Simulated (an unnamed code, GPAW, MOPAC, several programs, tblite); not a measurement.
# What each method gives for TiSe2 (1T monolayer)

A free-standing 1T monolayer of TiSe2, relaxed with r2SCAN in the unnamed code, was computed with several methods. The sheet's in-plane cell has a = 3.556 Å, b = 3.556 Å (γ = 120.0°), and its outermost atoms lie 3.04 Å apart along the normal. Around Ti lie 6 Se at 2.55 Å; around Se lie 3 Ti at 2.55 Å. The structure was generated, not taken from experiment, and needn't be the ground state; spin polarisation is off.

```cif
data_structure
_symmetry_space_group_name_H-M 'P 1'
_symmetry_Int_Tables_number 1
_cell_length_a 3.5565
_cell_length_b 3.5565
_cell_length_c 30.4903
_cell_angle_alpha 90.000
_cell_angle_beta 90.000
_cell_angle_gamma 120.000
_cell_volume 333.99
loop_
_atom_site_label
_atom_site_type_symbol
_atom_site_fract_x
_atom_site_fract_y
_atom_site_fract_z
_atom_site_occupancy
Ti1 Ti 0.00000 0.00000 0.29518 1
Se1 Se 0.33333 0.66667 0.34501 1
Se2 Se 0.66667 0.33333 0.24534 1
```
The sheet repeats along a and b alone.

Gaps and times are for a single point on this cell. Times are rough, from shared hosts (Arm Neoverse N1), and each method has its own mesh and cell size. PM7 (MOPAC) and PM6 (MOPAC): levels, charges or heat of formation failed a check of plausibility, so no values are given. PM6 (MOPAC), PM7 (MOPAC), GFN1-xTB (tblite), GFN2-xTB (tblite) treat a cluster of cells at its zone centre, which samples few k points: where these miss a band edge, the gap comes out too large for that reason alone. Gaps from k meshes are read at a limited set of points (mesh, symmetry points, PBE's band edges), so each method's own least gap may be somewhat smaller. xTB and the PM methods were fitted mostly to molecules, and can miss a solid's gap by electronvolts. Minimal bases can be far off for gaps. d marks a direct gap, i an indirect one (no mark: not told apart), a dash a value that wasn't computed or didn't pass its checks.

| method | kind | gap (eV) | atoms computed | processor time |
| --- | --- | --- | --- | --- |
| GFN1-xTB (tblite) | tight binding | 0.02 | 27 | |
| GFN2-xTB (tblite) | tight binding | 0.14 | 27 | |
| light PBE (260 eV and a coarse mesh) | light plane-wave | overlap 0.38 | 3 | 7.4 s |
| PM7 (MOPAC) | semi-empirical | – | 27 | |
| PM6 (MOPAC) | semi-empirical | – | 27 | |
| PBE/single zeta (GPAW) | small basis | overlap 0.09 | 3 | |
| PBE | semilocal | overlap 0.40 | 3 | 25 s |
| r2SCAN | semilocal | overlap 0.18 | 3 | 72 s |

With PBE and r2SCAN the bands overlap or touch, or nearly. Semilocal functionals can close a real gap, so this doesn't show a metal; small gaps of other methods may in turn close between the points read or with spin-orbit coupling, and the solid may be a semimetal.

The runs are scalar-relativistic, without spin-orbit coupling.
